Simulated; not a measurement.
The elements of this relaxed trial crystal are hidden behind letters.

```
lattice vectors (Å)
   3.8080    0.0000    0.0000
   0.0000    5.5245    0.0000
   0.0000    0.0000    4.9872
fractional positions
X 0.5000 0.5893 0.3639
X 0.0000 0.4107 0.8639
Z 0.0000 0.2706 0.3549
Z 0.5000 0.7294 0.8549
Z 0.0000 0.8475 0.1472
Z 0.5000 0.1525 0.6472
Q 0.5000 0.1020 0.1340
Q 0.0000 0.8980 0.6340
```

All numbers below come from DFT PBE, scalar-relativistic, plane waves, PAW. Plane waves to 420 eV, a 10×8×8 mesh through Γ for the 8-atom cell and 0.10 eV Gaussian smearing; no spin polarisation.

```
Space group                               : Pmn2_1 (No. 31)
Conventional cell                         : a = 3.808 Å, b = 5.524 Å, c = 4.987 Å
Volume per atom                           : 13.11 Å³
Density                                   : 5.15 g/cm³
Energy over the elements                  : −0.55 eV/atom
Gap on the 10×8×8 mesh of the 8-atom cell : 0 eV (a metal)
```

Energies are uncorrected and count from the elements' standard states at the same level.

Problem. X is a d-block element of period 4, Z is a p-block element of period 3 and Q is a d-block element of period 4. Which elements are they?

Solution. X = Ti, Z = Si, Q = Ni, so the formula is TiSi2Ni. Density times volume gives a mean mass of 5.15 × 13.11/1.6605 = 40.7 u per atom, and this set has 40.7 u. Around Ti lie 7 Si at 2.57–2.80 Å and 4 Ni at 2.89–3.06 Å; Si on its first site has 3 Ni at 2.39–2.49 Å, 3 Si at 2.48–2.56 Å and 4 Ti at 2.57–2.65 Å; Ni is surrounded by 7 Si at 2.37–2.57 Å and 4 Ti at 2.89–3.06 Å; 1 more site not described. Swapping Ti and Ni leaves the mass as it is, so only the distances can place them.

Trial moments died out on the coarse mesh, so the last step has no spin; another magnetic start might hold. A later test with randomly moved atoms came back to the same energy, though modes that don't fit the test's cell weren't probed.

Wall-clock times with 8 atoms in the input, where recorded: PBE single point, 31 s; PBE cell relaxation (2 runs), 2.3 to 7 min each. They ran on 4 threads of Intel Xeon at 2.5 GHz (Skylake/Cascade Lake). Launch command: `dft run input.yaml --threads 4 --pin off --max-ram 8192MiB --backend cpu --events-out ev --progress --plain --runs-dir out`. Each time covers all that its run computed. The hosts were shared, and the program was a development build.
